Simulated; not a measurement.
Level of theory: DFT PBE, scalar-relativistic, plane waves, PAW. All cells share a 420 eV cutoff and Γ-centred k meshes spaced at most about 0.3 Å⁻¹ (2π included). Spin is collinear.

Temperature and zero-point effects are left out.

Two forms of CuPdC4N4 were relaxed alike.

1. (parallel moments up to 1.2 μB)

Space group P-43m (No. 215). a = 5.968 Å, b = 5.968 Å, c = 5.968 Å, α = 90.00°, β = 90.00°, γ = 90.00°
| atom | site | symmetry | x | y | z |
| --- | --- | --- | --- | --- | --- |
| Cu | 1a | -43m | 0.0000 | 0.0000 | 0.0000 |
| Pd | 1b | -43m | 0.5000 | 0.5000 | 0.5000 |
| C | 4e | .3m | 0.1875 | 0.1875 | 0.1875 |
| N | 4e | .3m | 0.3011 | 0.3011 | 0.3011 |

2. (parallel moments up to 0.9 μB)

Space group P-43m (No. 215). a = 5.940 Å, b = 5.940 Å, c = 5.940 Å, α = 90.00°, β = 90.00°, γ = 90.00°
```csv
atom,site,symmetry,x,y,z
Cu,1b,-43m,0.5000,0.5000,0.5000
Pd,1a,-43m,0.0000,0.0000,0.0000
C,4e,.3m,0.1979,0.1979,0.1979
N,4e,.3m,0.3117,0.3117,0.3117
```

Question: Which arrangement of the elements on these sites is preferred, and by what margin?

Answer: Cell 2 is lower, by 74 meV/atom. The two share one framework of sites and differ in which element sits where. Cell 1 has space group P-43m (No. 215), 21.3 Å³/atom and a gap of 0.11 eV on its mesh; cell 2 has space group P-43m (No. 215), 21.0 Å³/atom and a gap of 0.10 eV. The shortest distance is 1.17 Å (C–N) in cell 1 and 1.17 Å (C–N) in cell 2. Even the lower one lies +0.72 eV/atom against the reference forms of the elements (uncorrected), so neither is stable at this level. In cell 1, Cu is surrounded by 4 C at 1.94 Å; around Pd lie 4 N at 2.06 Å; C has 1 N at 1.17 Å and 1 Cu at 1.94 Å; N is surrounded by 1 C at 1.17 Å and 1 Pd at 2.06 Å. In cell 2, around Cu lie 4 N at 1.94 Å; around Pd lie 4 C at 2.04 Å; C is surrounded by 1 N at 1.17 Å and 1 Pd at 2.04 Å; around N lie 1 C at 1.17 Å and 1 Cu at 1.94 Å. Both come from invented guesses.

Kohn–Sham gaps at this level usually fall short of measured ones. Another magnetic order may lie lower. Cells relaxed within their symmetry can be saddle points.
